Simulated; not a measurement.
MoSi2P4 as a MoSi2N4-type monolayer at its r2SCAN geometry, run at 3 levels of theory. Values at 0 K without nuclear motion; no magnetic order is allowed, and the phase may be a hypothetical one.

The PBE+SOC input:
```yaml
crystal:
  lattice:
    - [3.4645440118, 0.0, 0.0]
    - [-1.7322720059, 3.0003831268, 0.0]
    - [0.0, 0.0, 41.6213728056]
  atoms:
    - { symbol: Mo, position: [0.0, 0.0, 0.3123395295] }
    - { symbol: P, position: [0.3333333333, 0.6666666667, 0.3463380035] }
    - { symbol: P, position: [0.3333333333, 0.6666666667, 0.2783410555] }
    - { symbol: Si, position: [0.3333333333, 0.6666666667, 0.3998856198] }
    - { symbol: Si, position: [0.3333333333, 0.6666666667, 0.2247934392] }
    - { symbol: P, position: [0.6666666667, 0.3333333333, 0.4239748572] }
    - { symbol: P, position: [0.6666666667, 0.3333333333, 0.2007042018] }
  periodic: [true, true, false]
kpoints:
  mp_grid: { grid: [12, 12, 1] }
  band_path:
    path: [[0.0, 0.0, 0.0], [0.5, 0.0, 0.0], [0.3333333333, 0.3333333333, 0.0]]
    npoints: 1
hamiltonian:
  xc: pbe
scf:
  occupations: { method: fermi_dirac, width: 0.02 }
  n_extra_bands: 10
magnetization:
  noncollinear: true
  spin_orbit: true
output:
  forces: true
  stress: true
  eigenvalues: true
```

Main results, then, where recorded, the levels near the gap in eV from the Fermi energy (columns number the bands from 0), one row a point of the path (Γ, M, K):
```
Crystal: 7 atoms, lattice volume = 432.652 Å³
Symmetry: 12 space group operations + 12 with time reversal
Magnetic group: BNS 187.210 (UNI 1440)
```
```
Basis set: ecut = 420 eV, 8449 PW (Γ)
k-points: 19 of 144 (time reversal used)
SCF 1 converged in 9 iterations: F = -9253.731351 eV  dr2 = 8.94e-8
Free energy (F): -9253.731351 eV
Fermi energy:    -4.899302 eV
--- Forces (eV/Å), atoms counted from 1 ---
  atom   1  Mo      0.00000      0.00000      0.00000
  atom   2  P       0.00000      0.00000      0.03001
  atom   3  P       0.00000      0.00000    -0.03001
  atom   4  Si      0.00000      0.00000    -0.12946
  atom   5  Si      0.00000      0.00000      0.12946
  atom   6  P       0.00000      0.00000      0.27703
  atom   7  P       0.00000      0.00000    -0.27703
--- 2D stress c σ (N/m, compression-positive) ---
        1.506467       0.000000       0.000000
        0.000000       1.506467       0.000000
        0.000000       0.000000       0.000000
  P = ½ c Tr σ = 1.5065 N/m
```
```tsv
band_34	band_35	band_36	band_37	band_38	band_39	band_40	band_41	band_42	band_43	band_44	band_45	band_46	band_47
-1.437	-1.437	-1.435	-1.435	-1.384	-1.384	-0.587	-0.587	2.209	2.209	2.259	2.259	2.355	2.355
-2.664	-2.664	-1.542	-1.542	-1.319	-1.319	-1.172	-1.172	0.974	0.974	1.060	1.060	1.151	1.151
-2.399	-2.376	-2.193	-2.193	-2.079	-2.079	-0.430	-0.292	0.304	0.308	1.151	1.240	2.112	2.113
```

PBE+SOC gives a direct gap of 0.60 eV at K.

Question: In the first input these blocks are replaced (the band path and keys that only write files left aside):
```yaml
kpoints:
  mp_grid: { grid: [6, 6, 1] }
hamiltonian:
  xc: hse06
scf:
  occupations: { method: fixed }
  n_extra_bands: 5
```
(magnetization left out)
What comes out?

Answer:
```
Basis set: ecut = 420 eV, 8449 PW (Γ)
k-points: 7 of 36 (time reversal used)
SCF 1 stopped early in 7 iterations: F = -9252.506300 eV  dr2 = 2.88e-5
Exchange kernel: α = 0.2500, screened, ω = 0.2079 Å⁻¹, Wigner–Seitz truncation, v(0) = 1045.9418 eV·Å³, q-mesh 6×6×1
SCF 2 stopped early in 8 iterations: F = -9257.429474 eV  dr2 = 3.46e-6
hybrid outer 1: dexx = +1.890e-2 eV, tail = 1.76e-5 eV
SCF 3 converged in 7 iterations: F = -9257.429427 eV  dr2 = 6.54e-10
hybrid outer 2: dexx = +1.812e-6 eV, tail = 7.61e-9 eV, Δε = 1.09e-3 eV, ΔF = 1.64e-3 eV/Å
Free energy (F): -9257.429427 eV
Fermi energy:    -5.566541 eV
--- Forces (eV/Å), atoms counted from 1 ---
  atom   1  Mo      0.00000      0.00000      0.00000
  atom   2  P       0.00000      0.00000    -0.17760
  atom   3  P       0.00000      0.00000      0.17760
  atom   4  Si      0.00000      0.00000    -0.00806
  atom   5  Si      0.00000      0.00000      0.00806
  atom   6  P       0.00000      0.00000    -0.03521
  atom   7  P       0.00000      0.00000      0.03521
--- 2D stress c σ (N/m, compression-positive) ---
       -2.127187       0.000000       0.000000
        0.000000      -2.127187       0.000000
        0.000000       0.000000       0.000000
  P = ½ c Tr σ = -2.1272 N/m
```
```tsv
band_17	band_18	band_19	band_20	band_21	band_22	band_23
-1.351	-1.287	-1.287	-0.373	3.215	3.215	3.361
-2.659	-1.463	-1.160	-1.064	1.862	1.957	2.025
-2.400	-2.175	-2.045	0.000	0.962	2.137	3.040
```
The HSE06 gap is direct at K: 0.96 eV. The mean in-plane stress at these positions is -2.1 N/m, compression counted positive. The stress of a hybrid is loosely converged here.

PBE0. Against the first input these blocks differ (the band path and keys that only write files left aside):
```yaml
kpoints:
  mp_grid: { grid: [6, 6, 1] }
hamiltonian:
  xc: pbe0
scf:
  occupations: { method: fixed }
  n_extra_bands: 5
```
(magnetization left out)

```
Basis set: ecut = 420 eV, 8449 PW (Γ)
k-points: 7 of 36 (time reversal used)
SCF 1 stopped early in 7 iterations: F = -9252.507958 eV  dr2 = 2.84e-5
SCF 2 stopped early in 10 iterations: F = -9258.088227 eV  dr2 = 5.03e-6
hybrid outer 1: dexx = +3.201e-2 eV, tail = 2.64e-5 eV
SCF 3 converged in 5 iterations: F = -9258.088171 eV  dr2 = 7.95e-10
hybrid outer 2: dexx = +7.506e-7 eV, tail = 8.48e-9 eV, Δε = 1.28e-3 eV, ΔF = 3.83e-4 eV/Å
Free energy (F): -9258.088171 eV
Fermi energy:    -5.875098 eV
--- Forces (eV/Å), atoms counted from 1 ---
  atom   1  Mo      0.00000      0.00000      0.00000
  atom   2  P       0.00000      0.00000    -0.16700
  atom   3  P       0.00000      0.00000      0.16700
  atom   4  Si      0.00000      0.00000      0.00180
  atom   5  Si      0.00000      0.00000    -0.00180
  atom   6  P       0.00000      0.00000    -0.05559
  atom   7  P       0.00000      0.00000      0.05559
--- 2D stress c σ (N/m, compression-positive) ---
       -2.341087       0.000000       0.000000
        0.000000      -2.341087       0.000000
        0.000000       0.000000       0.000000
  P = ½ c Tr σ = -2.3411 N/m
```
```tsv
band_17	band_18	band_19	band_20	band_21	band_22	band_23
-1.398	-1.332	-1.332	-0.422	3.865	3.865	4.014
-2.745	-1.519	-1.211	-1.118	2.507	2.606	2.664
-2.477	-2.247	-2.112	0.000	1.554	2.785	3.694
```

With PBE0 the gap is 1.55 eV and direct, at K. With the atoms held, the mean in-plane stress is -2.3 N/m (compression positive). (The program warns that its thresholds are loose for a hybrid's stress.)

Small level splittings and stresses of the hybrids carry the error of their coarser meshes.

Totals of different functionals, or with and without spin-orbit coupling, can't be compared.

Only the levels marked +SOC include spin-orbit coupling.

Run times: 6 timed runs behind this (inputs of 7 atoms) needed 5.1 to 97 s of wall time each (median 25 s), on 4 threads of AMD EPYC 9R45 (Zen 5). Of these: PBE band structure, 5.1 s; PBE relaxation, 19 s; r2SCAN relaxation, 28 s; PBE0 single point, 94 s; HSE06 single point, 97 s. Launch command: `dft run input.yaml --threads 4 --pin off --max-ram 5529MiB --backend cpu --events-out ev --progress --plain --runs-dir out`. This isn't a like-for-like benchmark. The hosts were shared, so the times are rough. The program was a development build.
